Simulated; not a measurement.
Below is a relaxed structure of SiTe₇. The cell was found from a proposed guess, not taken from experiment.

The calculation used DFT PBE, scalar-relativistic, plane waves, PAW. Cutoff 420 eV, Γ-centred mesh, Gaussian smearing, no spin polarisation.

```xyz
8
Lattice="4.1299 0.0000 0.0000 -2.0649 3.5766 0.0000 0.0000 0.0000 16.1766" Properties=species:S:1:pos:R:3 pbc="T T T"
Si    0.0000    0.0000    0.0000
Te    2.0649    1.1922   14.6260
Te    0.0000    2.3844    1.5505
Te    2.0649    1.1922    3.9423
Te    0.0000    2.3844    5.9723
Te    0.0000    2.3844   12.2342
Te    2.0649    1.1922   10.2042
Te    0.0000    0.0000    8.0883
```

The zero of energy is the elements' standard structures at the same level; no fitted shifts are applied.

**Question.** Find its symmetry and describe it.

**Answer.** P-3m1 (No. 164). Conventional cell: a = 4.130 Å, c = 16.177 Å. Si is surrounded by 6 Te at 2.84 Å; Te on a site of symmetry 3m has 3 Si at 2.84 Å and 3 Te at 3.38 Å; around Te on a second site of symmetry 3m lie 3 Te at 3.13 Å and 3 Te at 3.38 Å; Te on a third site of symmetry 3m is surrounded by 6 Te at 3.13–3.19 Å; 1 more site not described.

**Question.** How far does it lie from the elements in energy?

**Answer.** +0.12 eV/atom. It can't be a ground state, since the elements alone are lower.

**Question.** Is it a metal?

**Answer.** Yes, bands cross the Fermi level on the 12×12×2 mesh.

The last run used a 12×12×2 mesh (in the run's order of axes) for its 8-atom cell and Gaussian smearing of 0.10 eV. These runs have no spin–orbit coupling, which can matter for Te. The reference form of Te is held partly by dispersion forces, which this level lacks. A structure relaxed within its symmetry needn't be a true minimum.

Of two of the runs behind this (PBE cell relaxation; inputs of 8 atoms), the shorter took 18 s of wall time and the longer 3.2 min, on one thread of Intel Xeon Platinum 8259CL (Skylake/Cascade Lake). Launch command: `dft run input.yaml --threads 1 --pin off --max-ram 2560MiB --backend cpu --events-out ev --progress --plain --runs-dir out`. The hosts were shared, and the program was a development build.
